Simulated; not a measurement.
All numbers below come from an electronic-structure code, DFT PBE, scalar-relativistic, plane waves, PAW. All cells share a 420 eV cutoff and Γ-centred k meshes spaced at most about 0.3 Å⁻¹ (about 0.25 or finer for metals, 2π included). No spin polarisation.

All energies are static (0 K, no zero-point motion).

Task: Order these relaxed structures of Ge₃N by energy, lowest first, with the energy over the lowest of them.
A.

Space group Pm-3m (No. 221). a = 3.985 Å, b = 3.985 Å, c = 3.985 Å, α = 90.00°, β = 90.00°, γ = 90.00°
```json
{"atom": "Ge", "site": "3c", "symmetry": "4/mm.m", "x": "0.5000", "y": "0.5000", "z": "0.0000"}
{"atom": "N", "site": "1a", "symmetry": "m-3m", "x": "0.0000", "y": "0.0000", "z": "0.0000"}
```

B.

Space group P6_3/mcm (No. 193). a = 5.137 Å, b = 5.137 Å, c = 5.723 Å, α = 90.00°, β = 90.00°, γ = 120.00°
| atom | site | symmetry | x | y | z |
| --- | --- | --- | --- | --- | --- |
| Ge | 6g | m2m | 0.3390 | 0.0000 | 0.2500 |
| N | 2b | -3.m | 0.0000 | 0.0000 | 0.0000 |

C.

Space group Fm-3m (No. 225). a = 6.287 Å, b = 6.287 Å, c = 6.287 Å, α = 90.00°, β = 90.00°, γ = 90.00°
| atom | site | symmetry | x | y | z |
| --- | --- | --- | --- | --- | --- |
| Ge | 4a | m-3m | 0.0000 | 0.0000 | 0.0000 |
| Ge | 8c | -43m | 0.2500 | 0.7500 | 0.7500 |
| N | 4b | m-3m | 0.5000 | 0.0000 | 0.0000 |

D.

Space group P-4m2 (No. 115). a = 3.818 Å, b = 3.818 Å, c = 4.925 Å, α = 90.00°, β = 90.00°, γ = 90.00°
```csv
atom,site,symmetry,x,y,z
Ge,2g,2mm.,0.0000,0.5000,0.1941
Ge,1c,-4m2,0.5000,0.5000,0.5000
N,1a,-4m2,0.0000,0.0000,0.0000
```

E.

Space group Pm-3n (No. 223). a = 5.065 Å, b = 5.065 Å, c = 5.065 Å, α = 90.00°, β = 90.00°, γ = 90.00°
```
atom  site  symmetry       x       y       z
  Ge    6c     -4m.2  0.0000  0.5000  0.2500
   N    2a      m-3. 0.0000  0.0000  0.0000
```

Result: D (0 meV/atom), B (298 meV/atom), A (698 meV/atom), C (726 meV/atom), E (775 meV/atom). Forms: D P-4m2; B P6_3/mcm; A Cu3Au (L1_2) type, Pm-3m; C BiF3 (D0_3) type, Fm-3m; E A15 type, Pm-3n. Counting Ge atoms around N (those within 1.25 times the shortest such distance or 1.15 times the sum of covalent radii, 1.27 where that leaves under three; a plus sign parts nearer from farther groups; the shortest distance is added where it exceeds 1.18 times the sum of covalent radii): D has N 4; B has N 6; A has N 12 from 2.8 Å; C has N 8+6 from 2.7 Å; E has N 12 from 2.8 Å. D holds Ge–Ge nets (shortest 2.43 Å); E holds Ge–Ge chains (shortest 2.53 Å) (bonds between like non-metal atoms; other contacts aren't counted). All come from invented guesses. Even the lowest of the cells shown lies +0.41 eV/atom against the elements.

For metals, differences of a few meV/atom aren't resolved. In P-4m2, Pm-3m, Fm-3m an odd number of electrons in the primitive cell allows no gap without spin; a larger cell or a magnetic state could open one. Cells relaxed within their symmetry can be saddle points. Some types were kept out of the candidates beforehand, so the set may lack a known form.
